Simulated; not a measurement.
**Bi started on a Sn site next to a Te vacancy in rocksalt SnTe, 63 atoms, charge −1**

Computed with an electronic-structure code, DFT, PBEsol, PAW, plane waves.

Command:

```sh
dft run in.yaml --threads 8 --pin off --max-ram 118750MiB --runs-dir r --events-out ev --progress --plain --backend cuda --devices 0, --max-vram 170GiB
```

The input less its lattice and atoms (starting moments on atoms near the defect: 2 μB in all):

```yaml
crystal:
  symmetry: { detect: false }
kpoints:
  mp_grid: { grid: [1, 1, 1], shift: [0.25, 0.25, 0.25] }
hamiltonian:
  xc: pbesol
total_charge: -1
magnetization:
  spin_polarized: true
scf:
  occupations: { method: fermi_dirac, width: 0.01 }
relax:
  f_tol: 0.03
  max_steps: 80
  escape_saddle: false
  adjacent_minimum: "off"
output:
  forces: true
  eigenvalues: true
  populations: true
  charged_corrections: { epsilon: 400 }
```

Start:

```
Te Sn Bi
1.0
    12.56900    0.00000    0.00000
     0.00000   12.56900    0.00000
     0.00000    0.00000   12.56900
Te Sn Bi
31 31 1
Direct
  0.25263 0.00113 0.99990
  0.25156 0.99755 0.49905
  0.24928 0.50051 0.00102
  0.74991 0.99950 0.99958
  0.75092 0.99992 0.50123
  0.75065 0.49992 0.99920
  0.74950 0.49888 0.50045
  0.00107 0.24637 0.00242
  0.99882 0.24887 0.49986
  0.99842 0.74839 0.00130
  0.00041 0.74966 0.49926
  0.49982 0.25304 0.00101
  0.49798 0.25375 0.49931
  0.49992 0.75102 0.99584
  0.49897 0.75204 0.50099
  0.99754 0.99829 0.25088
  0.00571 0.00116 0.74969
  0.99875 0.49814 0.25335
  0.00029 0.50075 0.75021
  0.50082 0.00165 0.24731
  0.49748 0.99995 0.74930
  0.50136 0.49944 0.25000
  0.49928 0.50323 0.74867
  0.24903 0.25090 0.24914
  0.25188 0.24900 0.74875
  0.25164 0.74988 0.25166
  0.25031 0.74917 0.74999
  0.74930 0.24879 0.25117
  0.74749 0.25092 0.74964
  0.75232 0.74849 0.24907
  0.74876 0.74678 0.74855
  0.00321 0.99825 0.99925
  0.99982 0.99978 0.50101
  0.99857 0.49880 0.00101
  0.00005 0.49884 0.49976
  0.50052 0.00159 0.99926
  0.50219 0.99926 0.49672
  0.49995 0.50054 0.00029
  0.24936 0.25032 0.00034
  0.25184 0.25032 0.49919
  0.24933 0.74995 0.99669
  0.25138 0.74731 0.50047
  0.75012 0.25205 0.99714
  0.75031 0.25214 0.50027
  0.75034 0.75206 0.99592
  0.75043 0.75040 0.49979
  0.25002 0.99919 0.24991
  0.25318 0.00088 0.74944
  0.25039 0.49973 0.25044
  0.25038 0.49933 0.74822
  0.74714 0.00201 0.24930
  0.74892 0.99785 0.75208
  0.75013 0.50001 0.24731
  0.74952 0.50245 0.75187
  0.00052 0.25049 0.25014
  0.99932 0.24991 0.75074
  0.99760 0.74823 0.25086
  0.99997 0.74812 0.74754
  0.50202 0.24799 0.24997
  0.50137 0.25036 0.74627
  0.50115 0.74977 0.24988
  0.50160 0.74838 0.74951
  0.50048 0.50185 0.49866
```

Steps:

```tsv
step	energy less the first (eV)	largest force component (eV/Å)
start	0.000	0.800
1	-0.337	0.477
2	-0.508	0.376
3	-0.645	0.535
4	-0.815	0.709
5	-1.017	1.017
6	-1.263	1.062
7	-1.498	0.964
8	-1.695	0.736
9	-1.853	0.489
10	-1.988	0.303
11	-2.121	0.167
12	-2.220	0.131
13	-2.257	0.115
14	-2.274	0.113
15	-2.278	0.070
16	-2.282	0.035
17	-2.283	0.013
```

A structure on the way, about -0.51 eV from the start:

```
Te Sn Bi
1.0
    12.56900    0.00000    0.00000
     0.00000   12.56900    0.00000
     0.00000    0.00000   12.56900
Te Sn Bi
31 31 1
Direct
  0.25102 0.99997 0.99965
  0.25056 0.99976 0.49952
  0.25022 0.49970 0.00069
  0.75128 0.99968 0.99965
  0.74987 0.00004 0.49936
  0.74915 0.49975 0.99995
  0.75495 0.50007 0.49988
  0.00095 0.24857 0.99960
  0.99916 0.24784 0.49924
  0.99960 0.74927 0.99988
  0.00147 0.74938 0.50012
  0.50146 0.25036 0.00009
  0.49915 0.25237 0.50073
  0.50028 0.75073 0.99932
  0.50141 0.75238 0.49923
  0.00088 0.99822 0.24959
  0.99987 0.99946 0.75043
  0.00012 0.49755 0.24917
  0.00083 0.49956 0.75117
  0.50107 0.00073 0.24927
  0.50161 0.00060 0.74915
  0.50013 0.50138 0.25028
  0.50090 0.50075 0.75119
  0.25104 0.24795 0.24788
  0.25106 0.25171 0.74750
  0.25141 0.74770 0.25152
  0.25140 0.75144 0.75141
  0.75062 0.24957 0.24988
  0.75109 0.24912 0.75057
  0.75082 0.75031 0.24850
  0.75055 0.75031 0.74930
  0.00073 0.99888 0.99947
  0.00043 0.99903 0.49977
  0.99951 0.49897 0.99996
  0.01040 0.49774 0.49889
  0.50107 0.00053 0.99872
  0.50029 0.00150 0.49823
  0.49907 0.50025 0.00024
  0.25027 0.25013 0.99821
  0.24861 0.26429 0.49579
  0.25002 0.74941 0.00060
  0.25225 0.73733 0.50239
  0.75036 0.25082 0.99968
  0.75013 0.25192 0.49933
  0.74967 0.75066 0.99860
  0.75166 0.74921 0.49860
  0.24960 0.99795 0.24973
  0.25056 0.00168 0.74909
  0.24892 0.49574 0.26479
  0.25091 0.50347 0.73798
  0.75020 0.00075 0.24988
  0.75052 0.00010 0.74973
  0.75001 0.50034 0.25062
  0.75059 0.50027 0.74819
  0.99958 0.24810 0.24893
  0.00017 0.24868 0.74960
  0.99955 0.74852 0.24895
  0.00023 0.74942 0.74966
  0.50111 0.24915 0.24790
  0.50134 0.24965 0.75048
  0.50070 0.75101 0.24822
  0.50128 0.75086 0.75037
  0.46920 0.50259 0.50072
```

End:

```xyz
63
Lattice="12.5690 0.0000 0.0000 0.0000 12.5690 0.0000 0.0000 0.0000 12.5690" Properties=species:S:1:pos:R:3 pbc="T T T"
Te    3.2346    0.0554    0.0518
Te    3.2207    0.0219    6.3380
Te    3.2205    6.3415    0.0183
Te    9.5183    0.0521    0.0486
Te    9.5184    0.0396    6.3205
Te    9.5184    6.3239    0.0363
Te    9.8401    6.2923    6.2883
Te    0.0787    3.1939    0.0421
Te    0.0795    3.2320    6.3162
Te    0.0959    9.4742    0.0563
Te    0.0902    9.4685    6.3324
Te    6.3579    3.2057    0.0520
Te    6.3219    3.2600    6.3089
Te    6.3697    9.4899    0.0569
Te    6.3431    9.4644    6.3369
Te    0.0788    0.0456    3.1905
Te    0.0958    0.0599    9.4708
Te    0.0797    6.3198    3.2286
Te    0.0900    6.3359    9.4655
Te    6.3581    0.0555    3.2022
Te    6.3697    0.0604    9.4865
Te    6.3219    6.3122    3.2565
Te    6.3430    6.3406    9.4612
Te    3.1908    3.1768    3.1730
Te    3.2089    3.2203    9.4707
Te    3.2093    9.4741    3.2164
Te    3.2271    9.4962    9.4926
Te    9.5029    3.1772    3.1736
Te    9.5068    3.1779    9.4591
Te    9.5070    9.4626    3.1743
Te    9.5169    9.4718    9.4683
Sn   12.5604   12.5185   12.5147
Sn    0.0190   12.5153    6.2336
Sn    0.0191    6.2373   12.5114
Sn    0.4574    6.2493    6.2456
Sn    6.2772   12.5519   12.5480
Sn    6.3118    0.0134    6.2635
Sn    6.3117    6.2672    0.0097
Sn    3.1315    3.1055   12.5165
Sn    3.1305    3.0961    6.2294
Sn    3.1445    9.3755   12.5237
Sn    3.1875    9.2759    6.2265
Sn    9.3777    3.1068   12.4951
Sn    9.3186    3.1335    6.2197
Sn    9.4037    9.3492   12.5104
Sn    9.4071    9.2806    6.2225
Sn    3.1317   12.5202    3.1016
Sn    3.1445   12.5275    9.3717
Sn    3.1309    6.2333    3.0918
Sn    3.1866    6.2303    9.2724
Sn    9.3778   12.4989    3.1032
Sn    9.4036   12.5141    9.3454
Sn    9.3182    6.2234    3.1296
Sn    9.4075    6.2261    9.2769
Sn   12.5336    3.0857    3.0821
Sn   12.5437    3.1035    9.3469
Sn   12.5441    9.3506    3.0998
Sn   12.5588    9.3728    9.3691
Sn    6.2398    3.1382    3.1345
Sn    6.2620    3.1460    9.3111
Sn    6.2621    9.3143    3.1428
Sn    6.2795    9.3623    9.3581
Bi    3.7244    6.2692    6.2650
```

Self-consistency was reached.

Time: 27 s of wall time on one NVIDIA GB200 with 8 processor threads, on a host shared with other runs; peak host memory 2.5 GiB.

(1) How much energy did the relaxation gain, and which atom moved most?

The moment started at 2 μB and ended at 0.0 μB; no other spin state is shown. The program warned that the state may not be the lowest. The one k point has no symmetry partners, which can distort the end along one axis.

## Answers

(1) 2.28 eV in 17 steps, from a start with small random displacements; atom 63 (Bi) moved 2.57 Å, the median atom 0.10 Å (drift of the whole cell removed).
